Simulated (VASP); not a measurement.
ZnCdTe2:

```
Zn Cd Te
1.0
     0.00000   -3.16886   -3.16886
    -3.16886    0.00000   -3.16886
     3.16886    3.16886   -6.33773
Zn Cd Te
1 1 2
Direct
  0.50000 0.50000 0.50000
  0.00000 0.00000 0.00000
  0.87500 0.87500 0.37500
  0.37500 0.37500 0.87500
```

The cell comes from a database or a generator and needn't be the stable form of this composition.

```yaml
Program: VASP 6.6.1
Task: relaxation of cell and atoms
Functional: PBEsol
Potentials_or_basis: VASP PAW PBE potentials, release 64 (Zn, Cd, Te)
Cutoff: 600 eV
k_mesh: 3 × 3 × 3
Occupations: gaussian, width 0.02 eV
Spin: no spin polarisation
```

At the start: pressure -0.1 GPa; volume 31.82 Å³/atom.

Task: Where does the relaxation end?

Result: Over 10 steps the energy falls by 27.5 meV/atom and the volume is 31.45 Å³/atom (-1.2 %); space group R3m (No. 160, to 0.05 Å).

Step by step:
```
step  energy change (eV)  largest force (eV/Å)  pressure (GPa)  volume (Å³)
   1              0.0000                0.9363           -0.07       127.28
   2             -0.0682                0.5610           -0.20       127.01
   3             -0.0973                0.3170           -0.14       126.63
   4             -0.0977                0.2858           -0.16       126.68
   5             -0.1074                0.1254           -0.03       125.93
   6             -0.1075                0.1395            0.00       125.86
   7             -0.1093                0.0835            0.02       125.74
   8             -0.1102                0.0169            0.04       125.60
   9             -0.1102                0.0122            0.04       125.58
  10             -0.1102                0.0056           -0.04       125.80
```

Final structure:
```cif
data_structure
_symmetry_space_group_name_H-M 'P 1'
_symmetry_Int_Tables_number 1
_cell_length_a 4.4965
_cell_length_b 4.4965
_cell_length_c 7.6395
_cell_angle_alpha 72.885
_cell_angle_beta 72.885
_cell_angle_gamma 60.000
_cell_volume 125.80
loop_
_atom_site_label
_atom_site_type_symbol
_atom_site_fract_x
_atom_site_fract_y
_atom_site_fract_z
_atom_site_occupancy
Zn1 Zn 0.50126 0.50126 0.49621 1
Cd1 Cd 0.99909 0.99909 0.00273 1
Te1 Te 0.86954 0.86954 0.39138 1
Te2 Te 0.38011 0.38011 0.85967 1
```

Caveat: the k mesh is coarse (spacing up to 0.55 Å⁻¹), so the values aren't converged; the PAW data sets were made with another functional, which shifts forces and pressure a little.

Run time: the PBEsol cell relaxation behind this (4 atoms in its input) took 2.1 min of wall time on one MPI rank of Intel Xeon Platinum 8488C (Sapphire Rapids). Launch command: `mpirun -np 1 vasp_std > vasp.out`. The host was shared, so the time is rough.
